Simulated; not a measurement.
## What strain does to CaF2 (fluorite)

CaF2 (fluorite), relaxed with r2SCAN. It is cubic, Fm-3m (No. 225); a = 5.439 Å in the conventional setting, 13.41 Å³ an atom. Ca is surrounded by 8 F at 2.36 Å; F is surrounded by 4 Ca at 2.36 Å.

The axes x, y and z are those of this cell:
```yaml
crystal:
  lattice:
    - [0.00000, 2.71959, 2.71959]
    - [2.71959, 0.00000, 2.71959]
    - [2.71959, 2.71959, 0.00000]
  atoms:
    - { symbol: Ca, position: [0.00000, 0.00000, 0.00000] }
    - { symbol: F, position: [0.25000, 0.25000, 0.25000] }
    - { symbol: F, position: [0.75000, 0.75000, 0.75000] }
```

Unstrained: With PBE the valence top lies at X and the conduction bottom at Γ, 7.376 eV higher; the smallest vertical gap, at Γ, is 7.633 eV. With r2SCAN the valence top lies at X and the conduction bottom at Γ, 8.032 eV higher; the smallest vertical gap, at Γ, is 8.293 eV. HSE06 gives an indirect gap of 9.449 eV, from X to Γ; the least direct gap is 9.719 eV at Γ. Meshes: PBE 8×8×8, r2SCAN 8×8×8, HSE06 6×6×6. Strains are changes of length per length. After each strain the atoms were relaxed again with r2SCAN within the symmetry that the strain leaves, so tilts or polar shifts that break it weren't tested; points keep the names that they have in the unstrained zone. Spin-unpolarised throughout; all numbers are computed.

Changes of the least gap in eV (an overlap counts as a negative gap):

| strain | volume change (%) | space group | PBE | r2SCAN | HSE06 | G0W0@PBE (mesh) | energy rise, r2SCAN (meV/atom) |
| --- | --- | --- | --- | --- | --- | --- | --- |
| epitaxial -4.0 % in the plane normal to [111], free normal strain +4.37 % | -3.8 | R-3m | +0.245 | +0.251 | +0.263 | +0.24 | 20.1 |
| epitaxial -3.0 % in the plane normal to [111], free normal strain +3.13 % | -3.0 | R-3m | +0.187 | +0.191 | +0.201 | +0.19 | 11.1 |
| epitaxial -2.0 % in the plane normal to [111], free normal strain +2.02 % | -2.0 | R-3m | +0.125 | +0.126 | +0.134 | +0.12 | 4.8 |
| epitaxial -1.0 % in the plane normal to [111], free normal strain +0.98 % | -1.0 | R-3m | +0.063 | +0.063 | +0.067 | +0.06 | 1.2 |
| epitaxial +1.0 % in the plane normal to [111], free normal strain -0.92 % | +1.1 | R-3m | -0.064 | -0.063 | -0.067 | -0.06 | 1.1 |
| epitaxial +2.0 % in the plane normal to [111], free normal strain -1.85 % | +2.1 | R-3m | -0.125 | -0.123 | -0.132 | -0.12 | 4.4 |
| epitaxial +3.0 % in the plane normal to [111], free normal strain -2.72 % | +3.2 | R-3m | -0.187 | -0.183 | -0.198 | -0.18 | 9.8 |
| epitaxial +4.0 % in the plane normal to [111], free normal strain -3.55 % | +4.3 | R-3m | -0.249 | -0.243 | -0.264 | -0.24 | 17.0 |

Unstrained, G0W0@PBE with 167 empty bands, a screening cutoff of 150 eV and a 4×4×4 mesh gives 10.50 eV on its mesh; the band count follows the volume. G0W0 here is at a finite number of bands, screening cutoff and k mesh, not at the basis limit.

Epitaxial -4.0 % in the plane normal to [111], free normal strain +4.37 %. HSE06: the gap goes from 9.449 to 9.712 eV (+0.263 eV). Stress change with r2SCAN, compression positive: xx +4.16, yy +4.16, zz +4.16, xy -2.07, xz -2.07, yz -2.07 GPa.

Epitaxial -3.0 % in the plane normal to [111], free normal strain +3.13 %. HSE06: the gap goes from 9.449 to 9.650 eV (+0.201 eV). Stress change with r2SCAN, compression positive: xx +3.08, yy +3.08, zz +3.08, xy -1.51, xz -1.51, yz -1.51 GPa.

Epitaxial -2.0 % in the plane normal to [111], free normal strain +2.02 %. HSE06: the gap goes from 9.449 to 9.583 eV (+0.134 eV). Stress change with r2SCAN, compression positive: xx +1.99, yy +1.99, zz +1.99, xy -0.99, xz -0.99, yz -0.99 GPa.

Epitaxial -1.0 % in the plane normal to [111], free normal strain +0.98 %. HSE06: the gap goes from 9.449 to 9.516 eV (+0.067 eV). Stress change with r2SCAN, compression positive: xx +0.97, yy +0.97, zz +0.97, xy -0.48, xz -0.48, yz -0.48 GPa.

Epitaxial +1.0 % in the plane normal to [111], free normal strain -0.92 %. HSE06: the gap goes from 9.449 to 9.382 eV (-0.067 eV). Stress change with r2SCAN, compression positive: xx -0.91, yy -0.91, zz -0.91, xy +0.46, xz +0.46, yz +0.46 GPa.

Epitaxial +2.0 % in the plane normal to [111], free normal strain -1.85 %. HSE06: the gap goes from 9.449 to 9.317 eV (-0.132 eV). Stress change with r2SCAN, compression positive: xx -1.73, yy -1.73, zz -1.73, xy +0.87, xz +0.87, yz +0.87 GPa.

Epitaxial +3.0 % in the plane normal to [111], free normal strain -2.72 %. HSE06: the gap goes from 9.449 to 9.251 eV (-0.198 eV). Stress change with r2SCAN, compression positive: xx -2.49, yy -2.49, zz -2.49, xy +1.26, xz +1.26, yz +1.26 GPa.

Epitaxial +4.0 % in the plane normal to [111], free normal strain -3.55 %. HSE06: the gap goes from 9.449 to 9.185 eV (-0.264 eV). Stress change with r2SCAN, compression positive: xx -3.21, yy -3.21, zz -3.21, xy +1.62, xz +1.62, yz +1.62 GPa.

The meshes of the hybrids are coarse, so their gaps aren't converged to the digits shown.

Cost: 36 timed runs behind this (inputs of 3 atoms) took 0.65 to 26 s of wall time each (median 2.8 s), on 2 threads of AMD EPYC 7R13 (Zen 3), plus one NVIDIA H100 GPU for 18 of the runs. Of these: PBE single point (9 runs), 0.65 to 1.2 s each on 2 threads; r2SCAN single point (9 runs), 1.3 to 2.5 s each on 2 threads; HSE06 single point (9 runs), 14 to 26 s each on one NVIDIA H100 GPU, with 2 threads. This isn't a like-for-like benchmark. The hosts were shared, so the times are rough. The program was a development build.
